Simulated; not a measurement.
A generator proposed this cell of Si₃GeO₈.

```cif
data_structure
_symmetry_space_group_name_H-M 'P 1'
_symmetry_Int_Tables_number 1
_cell_length_a 4.5322
_cell_length_b 4.5322
_cell_length_c 6.6880
_cell_angle_alpha 90.000
_cell_angle_beta 90.000
_cell_angle_gamma 90.000
_cell_volume 137.38
loop_
_atom_site_label
_atom_site_type_symbol
_atom_site_fract_x
_atom_site_fract_y
_atom_site_fract_z
_atom_site_occupancy
Si1 Si 0.50000 0.50000 0.50000 1
Si2 Si 0.50000 0.00000 0.75000 1
Si3 Si 0.00000 0.50000 0.25000 1
Ge1 Ge 0.00000 0.00000 0.00000 1
O1 O 0.75000 0.90321 0.87500 1
O2 O 0.25000 0.40321 0.37500 1
O3 O 0.40321 0.75000 0.62500 1
O4 O 0.90321 0.25000 0.12500 1
O5 O 0.59679 0.25000 0.62500 1
O6 O 0.09679 0.75000 0.12500 1
O7 O 0.25000 0.09679 0.87500 1
O8 O 0.75000 0.59679 0.37500 1
```

Method: DFT PBE, scalar-relativistic, plane waves, PAW. Plane waves to 420 eV, a k mesh through Γ of 4×4×4 on the computed 12-atom cell and Gaussian smearing (0.10 eV); no spin polarisation.

Energies over the elements count from the elements' standard structures at the same level (O₂ as a molecule), with no fitted energy shifts.

Task: How far from equilibrium is it?

Result: The pressure is 104.2 GPa (the mean over three directions, positive in compression), the largest force is 12.08 eV/Å, and the energy is −1.23 eV/atom against the elements. The shortest distance is 1.47 Å.

Task: Is it a good guess?

Result: A poor one: relaxing gains about 1.2 eV/atom in 16 ionic steps and ends at −2.476 eV/atom on the finer mesh. The symmetry stays P-4 (No. 81). The volume per atom grows by 36.3 %, from 11.4 to 15.6 Å³. The shortest distance goes from 1.47 Å (Ge–O and Si–O) to 1.63 Å (Si–O). Conventional cell: a = 5.005 Å, c = 7.475 Å. Si on a site of symmetry -4 has 4 O at 1.63 Å; Ge has 4 O at 1.75 Å; around O on its first site lie 1 Si at 1.63 Å and 1 Ge at 1.75 Å; 2 more sites not described.

The last run used a 6×6×4 mesh (in the run's order of axes) for its 12-atom cell and Gaussian smearing of 0.02 eV. The relaxation can't lower the symmetry of the start, and the grade says only how near the guess is to its own end. A later test with randomly moved atoms came back to the same energy, though modes that don't fit the test's cell weren't probed.

Wall times with 12 atoms in the input, where recorded: PBE single point, 12 s; PBE cell relaxation (2 runs), 2.8 to 3.1 min each. They ran on one thread of Arm Neoverse V1. Launch command: `dft run input.yaml --threads 1 --pin off --max-ram 2560MiB --backend cpu --events-out ev --progress --plain --runs-dir out`. Each time covers all that its run computed. The hosts were shared, so the times are rough. The program was a development build.
